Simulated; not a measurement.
input.yaml

```yaml
crystal:
  lattice:
    - [3.568399829, 0.0, 0.0]
    - [-1.7841999145, 3.0903249028, 0.0]
    - [0.0, 0.0, 12.2561791787]
  atoms:
    - { symbol: Nd, position: [0.0, 1.0, 0.0], spin: 3.736 }
    - { symbol: Nd, position: [0.0, 0.0, 0.5], spin: 3.736 }
    - { symbol: Nd, position: [0.3333333333, 0.6666666667, 0.75], spin: -3.727 }
    - { symbol: Nd, position: [0.6666666667, 0.3333333333, 0.25], spin: -3.727 }
hamiltonian:
  xc: rpbe
  pseudopotentials:
    kind: paw
    paw:
      Nd: "pseudopotentials/Nd.paw"
basis:
  ecutwfc: 420
  fft_grid_basis: typed
kpoints:
  mp_grid: { grid: [13, 13, 4], shift: [0, 0, 0] }
magnetization:
  spin_polarized: true
scf:
  occupations: { method: fermi_dirac, width: 0.05 }
output:
  stress: true
```

and its output:

```
band count auto-derived: 59 (N_el = 56.0; filled up to band 28; 43 by the electrons, moments and atoms)
Engine: dft, x86_64-unknown-linux-gnu
Pseudopotentials: kind: paw
Pseudopotential: Nd, paw, valence charge 14, recommended cutoff 420 eV (normal) 
Functional definition: RPBE
  parameter kappa = 0.804
  parameter beta = 0.06672455060314922
  exchange = rpbe_x(kappa = kappa, mu = beta*pi^2/3)
  correlation = pbe_c(beta = beta)
Crystal: 4 atoms, lattice volume = 135.155 Å³
Basis set: ecut = 420 eV, 2591 PW (Γ)
Bands: 59, of which v1, the nominal top of the filled ones, is band 28 counted from 1 (27 counted from 0)
Symmetry: 24 space group operations
Space group: P63/mmc (ITA 194), of the structure as read, at distance tolerance 5.1e-5 Å
Magnetic group: BNS 194.263 (UNI 1493), of the structure as read, at distance tolerance 5.1e-5 Å
k-points: 63 of 676
Non-local potential: Nd, projectors of the file, l = 0: 3, l = 1: 2, l = 2: 2, l = 3: 3
PAW form: soft (Blöchl's): semilocal exchange-correlation on the pseudo side does not see the compensation charge
PAW frozen core: Nd, regenerated for the run's functional, and the local potential with it (the file was generated under x = pbe(κ = 0.804, μ = 0.2195149727645171), c = pbe(β = 0.06672455060314922))
PAW one-centre angular grid: Nd, 590 points (default); XC on 64 Gauss nodes
Initial density: superposition of atomic densities (chi_scale 0.1, normalization cell)
Starting moments: Σ|m| = 14.926 μB on 4 of 4 sites
Initial wavefunctions: pseudopotential atomic-orbital guess
Functional: x = rpbe, c = pbe(β = 0.06672455060314922)
iter 1 solved again at ethr=3.19e-4 eV; its pass at ethr=3.10e-3 eV (dr2=1.79e-1 eV) is discarded
SCF iter   1: F=—  HF=-29359.504674 eV  |F-HF|=—  |Δ(HF+E_count)|=         —  Δρ=5.09e-2 (↑5.09e-2 ↓5.09e-2)  dr2=1.82e-1  dr2_m=3.16e0  M=-0.059 μB ∫|m|=14.331 μB  β_m=0.30  ethr=3.19e-4  ⟨swp⟩=3.0  Hψ=33180  notcnv=0
Mixer restart at iter 1: flushing history
spin=Collinear: Kerker preconditioning applied to the charge; magnetization (m = ρ↑ − ρ↓) channel mixes plain (no charge-response kernel on spin).
SCF iter   2: F=—  HF=-29360.911961 eV  |F-HF|=—  |Δ(HF+E_count)|=         —  Δρ=3.74e-2 (↑3.74e-2 ↓3.73e-2)  dr2=4.73e-2  dr2_m=1.71e0  M=-0.066 μB ∫|m|=14.507 μB  β_m=0.30  ethr=3.19e-4  ⟨swp⟩=2.0  Hψ=14868  notcnv=0
...
Free energy (F): -29364.211510 eV
Harris-Foulkes:  -29364.211510 eV  (|F-HF|=9.52e-9)
Internal energy: -29364.119556 eV  (E = F + TS)
E sigma→0 (E₀):  -29364.165533 eV
Entropy (-TS):   -0.091955 eV (-22.989 meV/atom)
Fermi energy:    12.300745 eV
--- Per-component energies (eV) ---
  E_band       = -49.688015
  E_kinetic    = 1430.724650
  E_local      = -3001.776893  (includes V_loc(G=0)·N_el)
  E_nonlocal   = 210.853113
  E_hartree    = 1193.374804
  E_xc         = -893.354356
  E_vxc        = -961.724905  (∫ρ·V_xc dr)
  E_paw        = -23262.495363  (= ΣΔE_a)
  E_vpaw       = -114.511516  (= ΣTr[D̂ρ^β])
  E_aug_tail   = -0.000000  (compensation charges beyond the density's cutoff)
  E_ewald      = -5041.040806
  E_core_change = -0.404705  (= ΣΔE_core)
  E_smearing   = -0.091955  (= −TS)
  E_closure    = 0.000000  (closes the sum)
  Σ components = -29364.211510   (vs F -29364.211510, Δ=0.00e0)
--- Stress (GPa, compression-positive) ---
        2.638855      -0.176427      -0.000000
       -0.176427       2.842576       0.000000
       -0.000000       0.000000       2.730625
  P = ⅓ Tr σ = 2.7374 GPa (27.374 kbar)
--- Band table (eV; the first three rows and the last of 294) ---
  k-point 0 ↑: bands = ["-25.0389", "-25.0369", "-23.4398", "-23.4366", "-6.5244", "-6.3298", "-5.7753", "-5.7731", "-5.7563", "-5.7538", "-5.1215", "-4.8633", "-4.4666", "-4.4648", "-4.4630", "-4.4613", "8.6133", "9.6445", "10.4964", "10.7482", "11.7589", "11.7941", "11.7947", "11.8183", "11.9863", "12.0099", "12.0763", "12.0792", "12.7550", "12.7963", "12.8376", "12.8432", "12.9793", "13.0055", "13.0252", "13.7223", "13.8351", "13.9836", "13.9876", "13.9888", "13.9953", "14.0320", "14.0987", "14.2206", "14.2604", "14.2611", "14.3593", "14.3643", "14.4053", "14.6492", "14.7854", "14.7927", "14.9408", "14.9451", "15.1255", "15.1298", "15.1576", "15.1585", "15.1840"]
  k-point 1 ↑: bands = ["-25.0386", "-25.0372", "-23.4393", "-23.4370", "-6.4996", "-6.3630", "-5.7750", "-5.7735", "-5.7560", "-5.7542", "-5.0791", "-4.8975", "-4.4661", "-4.4643", "-4.4636", "-4.4618", "8.7207", "9.4104", "10.6098", "10.7465", "11.7720", "11.7941", "11.7946", "11.8132", "11.9906", "12.0072", "12.0766", "12.0787", "12.7633", "12.7924", "12.8383", "12.8423", "12.9799", "13.0012", "13.1637", "13.7342", "13.7841", "13.9676", "13.9699", "14.0068", "14.0153", "14.0347", "14.0989", "14.1827", "14.2305", "14.2974", "14.3296", "14.4125", "14.4154", "14.5598", "14.7676", "14.8671", "14.9050", "14.9860", "15.1201", "15.1219", "15.1233", "15.1251", "15.1370"]
  k-point 2 ↑: bands = ["-25.0379", "-25.0379", "-23.4382", "-23.4382", "-6.4354", "-6.4354", "-5.7743", "-5.7743", "-5.7551", "-5.7551", "-4.9843", "-4.9843", "-4.4648", "-4.4648", "-4.4631", "-4.4631", "9.0170", "9.0170", "10.7182", "10.7182", "11.7944", "11.7944", "11.7966", "11.7966", "11.9996", "11.9996", "12.0776", "12.0776", "12.7803", "12.7803", "12.8402", "12.8402", "12.9905", "12.9905", "13.4713", "13.4713", "13.9452", "13.9452", "13.9619", "13.9619", "14.0203", "14.0203", "14.1084", "14.1084", "14.2483", "14.2483", "14.4009", "14.4009", "14.4479", "14.4479", "14.8285", "14.8285", "14.9882", "14.9882", "15.0520", "15.0520", "15.1088", "15.1088", "15.1195"]
  k-point 146 ↓: bands = ["-24.9358", "-24.9358", "-23.2929", "-23.2929", "-6.8613", "-6.8613", "-6.2247", "-6.2247", "-6.0829", "-6.0829", "-5.5022", "-5.5022", "-4.8826", "-4.8826", "-4.7456", "-4.7456", "10.7710", "10.7710", "11.0274", "11.0274", "11.6936", "11.6936", "11.7422", "11.7422", "11.8036", "11.8036", "11.9438", "11.9438", "12.3876", "12.3876", "12.6627", "12.6627", "12.7903", "12.7903", "12.8851", "12.8851", "13.3055", "13.3055", "13.8581", "13.8581", "14.1398", "14.1398", "14.1711", "14.1711", "14.3800", "14.3800", "14.6488", "14.6488", "14.8275", "14.8275", "14.9785", "14.9785", "15.0897", "15.0897", "15.2729", "15.2729", "15.5263", "15.5263", "17.6120"]
Error: SIGTERM received: cancelled ahead of the end of the searches for a lower state and the checks behind the self-consistent cycle: the result that stood is reported, with what was made of it, and may lie above the state on which the run would have ended. A resume of goes on from the state saved last, or from a result that was left at `state.next`, and makes the searches and checks that nothing else bars: give the resume the same folder of runs
Name the folder of runs with --runs-dir
```

The calculation hadn't finished when its time ran out.

The f occupation was not exhaustively searched.

The RPBE equation of state behind this (4 atoms in its input) was stopped at its time limit after 10 min of wall time on 4 threads (processor not recorded). The program was a development build.
